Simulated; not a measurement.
YbNiP: reading a single point

```
Ni P Yb
1.0
    -0.00742    2.98496    2.99385
     2.98225   -0.00430    2.99073
     2.98412    2.98371   -0.00617
Ni P Yb
1 1 1
Direct
  0.00698 0.01380 0.02534
  0.22951 0.22634 0.24219
  0.52141 0.52217 0.45990
```

Method: PBE, collinear spin; PAW, plane waves to 420 eV, 5×5×5 (shifted by 0.5, 0, 0.5 steps) mesh, fermi-dirac occupations (width 0.1 eV), atoms fixed.

The state carries no moments; the state need not be the lowest.

(1) Which element gives electrons and which takes them?

(2) What is the formation energy?

(3) Is the cell too large or too small?

(4) What happens at the Fermi level?

Origin: a cell with a point defect, so it need not be a known compound. Caveats: the k mesh is coarse if the cell is a metal; atoms or cell far from equilibrium; f levels without a U or exact exchange are poorly placed.

Answers

(1) Bader charges in e: Yb +1.36, Ni -0.16, P -1.20. In the mean Yb gives up most and P takes most.

(2) -0.45 eV an atom against the elements' usual phases (free molecules for gases, crystals otherwise, with no correction for O₂ or N₂), so it is bound against them; other compounds may still compete. Relaxing would lower it.

(3) The pressure is 6.8 GPa (compression positive), so with the atoms held at these fractions the cell would first expand; the forces are large, so a full relaxation may end otherwise. The principal stresses -2.6, 4.2, 18.9 GPa differ, so its shape would change too.

(4) It is a metal, with about 4.9 states/eV a cell as the mean within 0.25 eV of the Fermi level, mostly Yb f (45 %), Ni d (31 %) and P p (12 %).

Time and hardware: the run behind this (3 atoms in its input) took 2.1 min of wall time on one thread (processor not recorded). The program was a development build.
